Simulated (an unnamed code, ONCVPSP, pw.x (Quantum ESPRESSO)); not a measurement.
## What a changed setting does to a pw.x run (sc P)

Potential: optimised norm-conserving Vanderbilt (ONCV), ONCVPSP 4.0.1.1 (patched build), PBE; core [Ne], reference 3s2 3p3; waves: 3s: rc 1.35 bohr, ncon 3, nbas 7, qcut 4.7 1/bohr, 2 projectors, debl 3.5 Ha; 3p: rc 2.00 bohr, ncon 5, nbas 8, qcut 4.6 1/bohr, 2 projectors, debl 0.8 Ha; d scattering state at 0.09 Ha: rc 1.55 bohr, ncon 4, nbas 7, qcut 7.3 1/bohr, 2 projectors, debl 2 Ha; local part: polynomial inside 0.95 bohr (lpopt 5, dvloc0 6 Ha); core correction: polynomial model core, fcfact 0.35.

The reference run (k-mesh 13³, cutoffs 50/200 Ry, Fermi–Dirac 0.01 Ry, mixing_beta 0.4, conv_thr 1e-9, no spin) gives 0.17 GPa at 14.621 Å³/atom, where all-electron LAPW gives 0.27 GPa. This run, with its own iteration cap, changes ecutwfc (ecutrho with it) to 5, a wrong or extreme entry chosen on purpose.

```
&control
  calculation='scf', prefix='x', pseudo_dir='./', outdir='./tmp', tstress=.true., disk_io='none'
/
&system
  ibrav=0, nat=1, ntyp=1, ecutwfc=5, ecutrho=20, nbnd=9,
  occupations='smearing', smearing='fd', degauss=0.01
/
&electrons
  conv_thr=1e-09, mixing_beta=0.4, electron_maxstep=70
/
ATOMIC_SPECIES
P 1.0 P.UPF
CELL_PARAMETERS angstrom
  2.44526365 0.00000000 0.00000000
  0.00000000 2.44526365 0.00000000
  0.00000000 0.00000000 2.44526365
ATOMIC_POSITIONS crystal
P 0.0000 0.0000 0.0000
K_POINTS automatic
13 13 13 0 0 0
```

```bash
pw.x < P.scf.in > P.scf.out
```

How does the run end?

It stops with "cdiaghg: S matrix not positive definite". For a norm-conserving file S is the identity; the message here most likely means that the Davidson subspace became linearly dependent in so small a basis.

```
Message from routine setup:
     using ibrav=0 with symmetry is DISCOURAGED, use correct ibrav instead
     lattice parameter (alat)  =       4.6209  a.u.
     unit-cell volume          =      98.6674 (a.u.)^3
     number of electrons       =         5.00
     number of Kohn-Sham states=            9
     kinetic-energy cutoff     =       5.0000  Ry
     charge density cutoff     =      20.0000  Ry
     scf convergence threshold =      1.0E-09
     Exchange-correlation= PBE
     number of k points=    84  Fermi-Dirac smearing, width (Ry)=  0.0100
     negative rho (up, down):  4.732E-04 0.000E+00
     iteration #  1     ecut=     5.00 Ry     beta= 0.40
     Error in routine cdiaghg (35):
     S matrix not positive definite
```

The run took about 0.6 s on one core of a shared host (Intel(R) Xeon(R) Platinum 8488C, 96 threads, 372 GiB, load 50).

The version of Quantum ESPRESSO was 7.5.
